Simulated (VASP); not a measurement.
**From an unnamed-code input to VASP: RbCl (strained rocksalt)**

Unnamed-code input

```yaml
crystal:
  lattice:
    - [0.0, 3.3719290749, 3.2911695633]
    - [3.3719290749, 0.0, 3.2911695633]
    - [3.3719290749, 3.3719290749, 0.0]
  atoms:
    - { symbol: Rb, position: [0.0, 0.0, 0.0] }
    - { symbol: Cl, position: [0.5, 0.5, 0.5] }
kpoints:
  mp_grid: { grid: [6, 6, 6] }
  band_path:
    path:
      - [0.0, 0.0, 0.0]
      - [0.5, 0.0, 0.5]
      - [0.625, 0.25, 0.625]
      - [0.375, 0.375, 0.75]
      - [0.5, 0.5, 0.5]
      - [0.5, 0.25, 0.75]
    npoints: 1
hamiltonian:
  xc: pbe
scf:
  occupations: { method: fermi_dirac, width: 0.02 }
  n_extra_bands: 4
output:
  forces: true
  stress: true
  eigenvalues: true
```

Question: Translate this input to VASP.

Answer: 

INCAR

```
LREAL = .FALSE.
ISIF = 2
GGA = PE
NBANDS = 15
EDIFF = 1E-7
LASPH = .TRUE.
LELF = .TRUE.
ISMEAR = -1
NSW = 0
NELM = 120
SIGMA = 0.02
LWAVE = .FALSE.
ENCUT = 520
IBRION = -1
PREC = Accurate
LCHARG = .TRUE.
```

KPOINTS

```
KPOINTS created by Atomic Simulation Environment
0
Gamma
6 6 6
0 0 0
```

KPOINTS_OPT

```
special points
6
Reciprocal
0.0000000000 0.0000000000 0.0000000000 1
0.5000000000 0.0000000000 0.5000000000 1
0.6250000000 0.2500000000 0.6250000000 1
0.3750000000 0.3750000000 0.7500000000 1
0.5000000000 0.5000000000 0.5000000000 1
0.5000000000 0.2500000000 0.7500000000 1
```

POSCAR

```
Rb Cl
 1.0000000000000000
     0.0000000000000000    3.3719290749000002    3.2911695633000000
     3.3719290749000002    0.0000000000000000    3.2911695633000000
     3.3719290749000002    3.3719290749000002    0.0000000000000000
 Rb  Cl
   1   1
Cartesian
  0.0000000000000000  0.0000000000000000  0.0000000000000000
  3.3719290748999997  3.3719290748999997  3.2911695633000000
```

VASP ran with the recommended PBE PAW datasets (16 valence electrons in the cell). Other inputs would serve too.

|  | unnamed code | VASP |
| --- | --- | --- |
| gap between bands v and c | 4.83 eV | 4.83 eV |
| least direct gap | 4.83 eV | 4.83 eV |
| pressure | 0.1 GPa | 0.1 GPa |

Each program uses its own PAW datasets. VASP's cell holds 16 valence electrons and the unnamed code's 16. The unnamed code's stress includes a Pulay correction; VASP's doesn't.

Cost: the PBE single point behind this (2 atoms in its input) took 27 s on one MPI rank of Intel Xeon Platinum 8488C. The command was `mpirun -np 1 vasp_std`. The host was shared with other jobs.
